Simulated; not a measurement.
What DFT gives for Hg2ClF

```xyz
16
Lattice="0.0000 5.9484 0.0000 2.1056 -2.9742 5.5989 7.7063 0.0000 -5.5989" Properties=species:S:1:pos:R:3 pbc="T T T"
Hg    4.9059    1.4871    0.0000
Hg    1.0528   -1.4871    2.7995
Hg    5.7797    3.5334   -4.1992
Hg    1.9266    2.4151   -1.3997
F     7.7742    3.9022   -4.4792
F     5.8908    0.9280    1.6797
F     2.0377   -0.9280    4.4792
F     3.9210    2.0463   -1.6797
Cl    1.9168    1.6775    1.2878
Cl    4.0419   -1.2968    1.5117
Cl    7.8951    1.2968   -1.2878
Cl    5.7700    4.2710   -1.5117
Hg    7.0873    1.1718   -4.4792
Hg    6.5777   -1.8024    1.6797
Hg    2.7245    1.8024    4.4792
Hg    3.2342    4.7766   -1.6797
```

Single point with r2SCAN, no spin polarisation. Cutoff 500 eV, PAW datasets, 5×5×3 Γ-centred k mesh, fermi-dirac filling (width 0.1 eV).

Problem. Is the cell too large or too small?

Solution. The pressure is 12.9 GPa (compression positive), so with the atoms held at these fractions the cell would first expand; the forces are large, so a full relaxation may end otherwise. The principal stresses 8.3, 10.1, 20.2 GPa differ, so its shape would change too.

Problem. Describe some of the short contacts.

Solution. Hg–F at 2.03 Å: least valence density 0.75 e/Å³ and ELF 0.17 there. Cl–Hg at 2.59 Å: least valence density 0.39 e/Å³ and ELF 0.21 there. Hg–Hg at 2.67 Å: least valence density 0.43 e/Å³ and ELF 0.27 there. Both are smooth PAW fields, read partly inside the augmentation spheres.

Problem. What is the formation energy?

Solution. -0.48 eV an atom against the elements' usual phases (free molecules for gases, crystals otherwise, with no correction for O₂ or N₂), so it is bound against them; other compounds may still compete. Relaxing would lower it.

Problem. What happens at the Fermi level?

Solution. It is a metal, with about 3.4 states/eV a cell as the mean within 0.25 eV of the Fermi level, mostly Hg s (57 %) and Cl p (15 %).

Origin: a known structure type with other elements, at an estimated volume, so it need not be a known compound. Caveats: atoms or cell far from equilibrium.

Cost: 2.9 min on 1 thread of Arm Neoverse V2 (shared host), peak memory 1.6 GiB (start from a saved density). The time holds forces, stress, DOS, ELF.
